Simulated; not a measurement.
An ordered 4-atom cell of LiAlO2 on the rocksalt lattice (R-3m) was relaxed with 5 functionals in a plane-wave code, cell and atoms free, the symmetry of the start kept (meshes: PBE 10×10×10, r2SCAN 10×10×10, PBEsol 10×10×10, LDA 10×10×10, HSE06 6×6×6). Spin-unpolarised throughout. Whether this structure exists isn't addressed.

The PBEsol result:
```xyz
4
Lattice="1.4012 0.8090 4.7301 -1.4012 0.8090 4.7301 0.0000 -1.6180 4.7301" Properties=species:S:1:pos:R:3 pbc="T T T"
Li    1.4012    0.8090    4.7301
Al    0.0000    0.0000    7.0952
O     0.0000    0.0000    3.3886
O     0.0000    0.0000   10.8018
```

Space group R-3m (No. 166), trigonal; a = 2.802 Å, c = 14.190 Å in the conventional setting, 8.04 Å³ an atom. Li is surrounded by 6 O at 2.10 Å; Al is surrounded by 6 O at 1.91 Å; O is surrounded by 3 Al at 1.91 Å and 3 Li at 2.10 Å.

(1) How does the cell change with PBE?

(2) What lattice does r2SCAN give?

(3) Held at the r2SCAN cell, what mean stress do LDA and PBE find, and does its sign point to their own minimum?

Answers

(1) a = 2.826 Å, c = 14.349 Å; the volume differs by +2.8 % from PBEsol's. Li has 6 O at 2.13 Å; Al has 6 O at 1.93 Å; O has 3 Al at 1.93 Å and 3 Li at 2.13 Å.

(2) a = 2.797 Å, c = 14.161 Å; the volume differs by -0.6 % from PBEsol's. Li has 6 O at 2.10 Å; Al has 6 O at 1.91 Å; O has 3 Al at 1.91 Å and 3 Li at 2.10 Å.

(3) Yes. LDA -4.94 GPa, and its relaxed volume is -3.2 % from r2SCAN's; PBE +6.30 GPa, and its relaxed volume is +3.4 % from r2SCAN's. Compression counts positive, so a positive stress asks for a larger cell.

Wall-clock times with 4 atoms in the input: LDA single point, 3.4 s; PBE band structure, 4.2 s; LDA relaxation, 20 s; PBEsol relaxation, 21 s; r2SCAN relaxation, 36 s; PBE relaxation, 39 s; HSE06 relaxation, 2.3 min. They ran on 2 threads of Arm Neoverse N1. Launch command: `dft run input.yaml --threads 2 --pin off --max-ram 2211MiB --backend cpu --events-out ev --progress --plain --runs-dir out`. Each time covers all that its run computed. The hosts were shared, and the program was a development build.
